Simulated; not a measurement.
Energy ranking of MoF structures

Method: DFT PBE, scalar-relativistic, plane waves, PAW. All cells share a 420 eV cutoff and Γ-centred k meshes spaced at most about 0.3 Å⁻¹ (about 0.25 or finer for metals, 2π included). Spin is collinear in cells that carry moments; the others ran without spin or lost their moments.

Energies over the elements count from the elements' standard structures at the same level (F₂ as a molecule), with no fitted energy shifts.

All energies are static (0 K, no zero-point motion). Larger cells and other orderings weren't all tried, so the list isn't exhaustive. In P-6m2 an odd number of electrons in the primitive cell allows no gap without spin; a larger cell or a magnetic state could open one. The magnetic state reached may not be the lowest.

Invented guesses were relaxed alike, and ends that match in structure, energy and magnetic state were merged. ΔE counts from the first row. Coordination counts F atoms around Mo (those within 1.25 times the shortest such distance or 1.15 times the sum of covalent radii; the shortest distance is added where it is long for a bond). The ends were matched against large subsets of the Crystallography Open Database and the Materials Project, so a missing match doesn't prove that a structure is unreported.

```csv
#,reached from,type and space group,atoms,Å³/atom,coordination,ΔE (meV/atom),gap on mesh (eV),moments,in databases
1,close-packed anion layers stacked A,P-6m2 (No. 187),2,12.4,Mo 6 from 2.5 Å,0,0.00,none,no match
2,zinc blende type (F-43m),"zinc blende, F-43m (No. 216)",2,14.6,Mo 4,673,0.00,"parallel, 0.6 μB",no match
3,rock salt type (Fm-3m),"rock salt, Fm-3m (No. 225)",2,13.9,Mo 6,959,0.00,"parallel, 1.6 μB",no match
```

The lowest: Space group P-6m2 (No. 187), hexagonal, a = 2.665 Å, c = 4.038 Å. Mo is surrounded by 6 F at 2.54 Å and 6 Mo at 2.66 Å; around F lie 6 Mo at 2.54 Å and 6 F at 2.66 Å. Its energy over the elements is −0.38 eV/atom. Whether it is stable depends on the other phases of the system, which aren't compared here. An observed structure of this formula, if there is one, may be missing.

```xyz
2
Lattice="2.6648 0.0000 0.0000 -1.3324 2.3078 0.0000 0.0000 0.0000 4.0381" Properties=species:S:1:pos:R:3 pbc="T T T"
Mo    1.3324    0.7693    2.0191
F     0.0000    0.0000    0.0000
```

The second: Space group F-43m (No. 216), cubic, a = 4.886 Å. Mo is surrounded by 4 F at 2.12 Å; F has 4 Mo at 2.12 Å. Counting F atoms around Mo, the first has Mo 6 from 2.5 Å and the second has Mo 4. Cells relaxed within their symmetry can be saddle points. Some candidate types were left out of the draw beforehand, so a known form may be missing.

The clear preference for the P-6m2 structure probably comes from metal–metal bonding rather than from better Mo–F bonding. Monovalent Mo keeps most of its valence d electrons, and the 2.66 Å contacts within its triangular layers are short enough for these to bond strongly. The Mo–F distance of 2.54 Å, by contrast, is long for a molybdenum fluoride, so the phase is better seen as metallic Mo sheets separated by fluoride layers than as a six-coordinate salt.

The two cubic structures hold the Mo atoms much further apart and lose most of this d–d overlap, which also favours local moments. Metal–metal contact doesn't explain their mutual order, however; the short 2.12 Å Mo–F bonds of the zinc blende type may help it lie below rock salt.

An energy of −0.38 eV/atom over the elements is a small gain for a fluoride. Since higher molybdenum fluorides are strongly bound, disproportionation into one of them and Mo metal is the likely fate of MoF.
